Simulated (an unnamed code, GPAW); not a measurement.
# ZnBr$_{2}$ with GLLB-SC from a Python script

These are simulated results from GPAW 26.7.0, not measurements. The cell was built from a prototype and was relaxed with r2SCAN+rVV10 in plane waves (unnamed code). Not every such cell is a known phase. All runs are without spin polarisation.

The symmetry is R-3m (No. 166, trigonal); conventional cell a = 3.730 Å, c = 18.645 Å, 24.96 Å³ an atom. Zn has 6 Br at 2.61 Å; Br has 3 Zn at 2.61 Å.

GLLB-SC is a model potential. Its fundamental gap is the Kohn-Sham gap plus a derivative discontinuity, which the script evaluates at the band edges among the listed k points. Its total energy isn't variational and serves nothing here.

The script, run.py:

```python
import json
from ase import Atoms
from gpaw import GPAW, PW, FermiDirac

atoms = Atoms(['Zn', 'Br', 'Br'],
              cell=[[1.864942, 1.076725, 6.214964], [-1.864942, 1.076725, 6.214964], [0.0, -2.153449, 6.214964]],
              scaled_positions=[[-0.0, -0.0, -0.0], [0.254244, 0.254244, 0.254244], [0.745756, 0.745756, 0.745756]],
              pbc=True)
calc = GPAW(mode=PW(400), xc='GLLBSC', kpts={'size': (6, 6, 6), 'gamma': True},
            occupations=FermiDirac(0.02), maxiter=100, legacy_gpaw=True, txt='gpaw.txt')
atoms.calc = calc
res = {'energy': atoms.get_potential_energy(force_consistent=True)}
res['electrons'] = calc.get_number_of_electrons()
res['k'] = calc.get_ibz_k_points().tolist()
res['levels'] = [calc.get_eigenvalues(kpt=i).tolist() for i in range(len(res['k']))]
points = [[0.0, 0.0, 0.0], [0.5, 0.5, 0.5], [0.813324, 0.186676, 0.5], [0.5, -0.186676, 0.186676], [0.5, 0.0, 0.0], [0.343338, -0.343338, 0.0], [0.656662, 0.0, 0.343338], [0.5, 0.0, 0.5], [0.291667, 0.427083, 0.427083], [0.0, 0.5, 0.5]]
bands = calc.fixed_density(kpts=points, symmetry='off', nbands=round(res['electrons']) // 2 + 6, convergence={'bands': -2}, txt='bands.txt')
res['points'] = [bands.get_eigenvalues(kpt=i).tolist() for i in range(len(points))]
homo, lumo = bands.get_homo_lumo()
potential = calc.hamiltonian.xc.response.calculate_discontinuity_potential(homo, lumo)
res['discontinuity'] = bands.hamiltonian.xc.response.calculate_discontinuity(potential)
json.dump(res, open('results.json', 'w'))
print('free energy (eV):', round(res['energy'], 5))
```

Command: `python run.py`.

The log gpaw.txt, trimmed of paths, versions and times, then the last line on the terminal. An iter line gives the energy in eV and the logarithms of the changes of orbitals (plane waves alone) and density (c: converged):

```
___ ___ ___ _ _ _
 |   |   |_  | | | |

 | | | | | . | | | |

 |__ |  _|___|_____|  26.7.0
 |___|_|

Input parameters:
  kpts: {gamma: True,
         size: (6, 6, 6)}
  maxiter: 100
  mode: {ecut: 400.0,
         name: pw}
  occupations: {fixmagmom: False,
                name: fermi-dirac,
                width: 0.02}
  xc: GLLBSC

System changes: positions, numbers, cell, pbc, initial_charges, initial_magmoms

Initialize ...

species:
  Zn:
    name:    Zinc
    Z:       30.0
    valence: 12
    core:    18
    charge:  0.0  # [|e|]
    compensation charges:
      type: gauss
      rc: 0.37  # [Å]
      lmax: 2
    cutoffs:
      filter: 2.14  # [Å]
      core: 2.23  # [Å]
    projectors
    | kind |    occ | energy [eV] | rcut [Å] |

    |------|--------|-------------|----------|

    |   4s |  2.000 |      -8.797 |    1.286 |

    |   4p |  0.000 |      -3.452 |    1.270 |

    |   3d | 10.000 |     -13.837 |    1.180 |

    |    s |        |      18.415 |    1.286 |

    |    p |        |      23.759 |    1.270 |

    |    d |        |      13.374 |    1.180 |

    Using partial waves for Zn as LCAO basis

  Br:
    name:    Bromine
    Z:       35.0
    valence: 7
    core:    28
    charge:  0.0  # [|e|]
    compensation charges:
      type: gauss
      rc: 0.35  # [Å]
      lmax: 2
    cutoffs:
      filter: 1.98  # [Å]
      core: 2.38  # [Å]
    projectors
    | kind |    occ | energy [eV] | rcut [Å] |

    |------|--------|-------------|----------|

    |   4s |  2.000 |     -23.401 |    1.111 |

    |   4p |  5.000 |     -11.410 |    1.111 |

    |    s |        |       3.810 |    1.111 |

    |    p |        |      15.801 |    1.111 |

    |    d |        |       0.000 |    1.111 |

    Using partial waves for Br as LCAO basis

Reference energy: -190531.739451  # eV

Spin-paired calculation

Convergence criteria:
 Maximum [total energy] change in last 3 cyles: 0.0005 eV / valence electron
 Maximum integral of absolute [dens]ity change: 0.0001 electrons / valence electron
 Maximum integral of absolute [eigenst]ate change: 4e-08 eV^2 / valence electron
 Maximum number of scf [iter]ations: 100
 (Square brackets indicate name in SCF output, whereas a 'c' in
 the SCF output indicates the quantity has converged.)

Symmetries present (total): 4

  ( 1  0  0)  ( 0  1  0)  ( 0 -1  0)  (-1  0  0)
  ( 0  1  0)  ( 1  0  0)  (-1  0  0)  ( 0 -1  0)
  ( 0  0  1)  ( 0  0  1)  ( 0  0 -1)  ( 0  0 -1)

216 k-points: 6 x 6 x 6 Monkhorst-Pack grid + [1/12,1/12,1/12]
68 k-points in the irreducible part of the Brillouin zone
       k-points in crystal coordinates                weights
   0:     0.00000000    0.00000000    0.00000000          1/216
   1:     0.00000000    0.00000000    0.16666667          2/216
   2:     0.00000000    0.00000000    0.33333333          2/216
   3:     0.00000000    0.00000000    0.50000000          1/216
   4:     0.16666667   -0.16666667    0.00000000          2/216
   5:     0.16666667   -0.16666667    0.16666667          4/216
   6:     0.16666667   -0.16666667    0.33333333          4/216
   7:     0.16666667   -0.16666667    0.50000000          2/216
   8:     0.16666667    0.00000000   -0.33333333          4/216
   9:     0.16666667    0.00000000   -0.16666667          4/216
          ...
  67:     0.50000000    0.50000000    0.50000000          1/216

Wave functions: Plane wave expansion
  Cutoff energy: 400.000 eV
  Number of coefficients (min, max): 1334, 1382
  Pulay-stress correction: 0.000000 eV/Ang^3 (de/decut=0.000000)
  Using FFTW library
  ScaLapack parameters: grid=1x1, blocksize=None
  Wavefunction extrapolation:
    Improved wavefunction reuse through dual PAW basis

Occupation numbers: Fermi-Dirac:
  width: 0.0200  # eV

Eigensolver
   Davidson(niter=2)

Densities:
  Coarse grid: 32*32*32 grid
  Fine grid: 64*64*64 grid
  Total Charge: 0.000000

Density mixing:
  Method: separate
  Backend: msr1
  Linear mixing parameter: 0.05
  old densities: 10
  Width of damping distribution: 1.1
  Damping of long wavelength oscillations: 20

Hamiltonian:
  XC and Coulomb potentials evaluated on a 64*64*64 grid
  Using the GLLBSC Exchange-Correlation functional
  External potential:
    NoExternalPotential

XC parameters: GLLBSC functional being used consists of
  -----------------------------------------------------------------------
  | Weight | Module     | Description                                   |

  -----------------------------------------------------------------------
  |  1.000 | SCREENING  | GGA_X_PBE_SOL with 2 nearest neighbor stencil |

  |  1.000 | RESPONSE   | eps=0.0500 eV                                 |

  |  1.000 | XC         | GGA_C_PBE_SOL with 2 nearest neighbor stencil |

  -----------------------------------------------------------------------

Total number of cores used: 1

Number of atoms: 3
Number of atomic orbitals: 17
Number of bands in calculation: 17
Number of valence electrons: 26
Bands to converge: occupied

... initialized

Initializing position-dependent things.

Density initialized from atomic densities
Creating initial wave functions:
  17 bands from LCAO basis set
Positions:
   0 Zn     0.000000    0.000000    0.000000    ( 0.0000,  0.0000,  0.0000)
   1 Br    -0.000000    0.000000    4.740352    ( 0.0000,  0.0000,  0.0000)
   2 Br    -0.000000    0.000001   13.904540    ( 0.0000,  0.0000,  0.0000)

Unit cell:
           periodic     x           y           z      points  spacing
  1. axis:    yes    1.864942    1.076725    6.214964    32     0.0995
  2. axis:    yes   -1.864942    1.076725    6.214964    32     0.0995
  3. axis:    yes    0.000000   -2.153449    6.214964    32     0.0995

  Lengths:   6.577471   6.577471   6.577471
  Angles:   32.942573  32.942573  32.942575

Effective grid spacing dv^(1/3) = 0.1317

iter:   1    -8.314407
iter:   2    -8.551456   -1.07  -1.29
iter:   3    -7.689045   -2.12  -1.17
iter:   4    -7.151514   -2.00  -1.54
iter:   5    -7.114555   -2.43  -1.46
iter:   6    -7.084221   -3.41  -1.44
iter:   7    -7.140916   -3.09  -1.44
iter:   8    -7.213054   -3.13  -1.66
iter:   9    -7.358876   -3.10  -1.90
iter:  10    -7.362464   -4.51  -2.99
iter:  11    -7.365306c  -4.75  -3.19
iter:  12    -7.372375c  -5.34  -3.11
iter:  13    -7.371685c  -6.61  -4.02c
iter:  14    -7.372388c  -6.25  -4.20c
iter:  15    -7.371968c  -6.87  -4.12c
iter:  16    -7.371937c  -8.35c -4.81c

Converged after 16 iterations.

Energy contributions relative to reference atoms: (reference = -190531.739451)

Kinetic:        +75.650846
Potential:      -68.862695
External:        +0.000000
XC:             -14.534276
Entropy (-ST):   +0.000000
Local:           +0.374187
SIC:             +0.000000
--------------------------
Free energy:     -7.371937
Extrapolated:    -7.371937

GLLBSC response reference energy: -0.16066 eV (from HOMO)

Showing only first 2 kpts
 Kpt  Band  Eigenvalues  Occupancy
  0    11     -0.29161    2.00000
  0    12     -0.29161    2.00000
  0    13      3.53849    0.00000
  0    14      5.85793    0.00000

  1    11     -0.40764    2.00000
  1    12     -0.28305    2.00000
  1    13      4.40913    0.00000
  1    14      6.67521    0.00000

Fermi level: 2.54284

Gap: 3.478 eV
Transition (v -> c):
  (s=0, k=63, n=12, [0.50, 0.33, 0.50]) -> (s=0, k=64, n=13, [0.50, 0.50, 0.00])
Direct/indirect transitions are different
Direct gap: 3.638 eV
Transition at: (s=0, k=51, n=12, [0.50, 0.00, 0.50])

free energy (eV): -7.37194
```

The gap in the log is over the mesh alone; results.json adds the listed points. GLLB-SC gives a gap of 4.97 eV (3.468 eV Kohn-Sham over the listed points plus 1.503 eV discontinuity). On the same cell, plane-wave PBE (unnamed code, 8×8×8 k points and the special points) gives a gap of 3.15 eV and r2SCAN a gap of 3.68 eV; on shared hosts these took about 6.5 and 15 core-seconds on the 3-atom cell. Semilocal gaps usually lie below measured ones.

The runs are scalar-relativistic, without spin-orbit coupling.
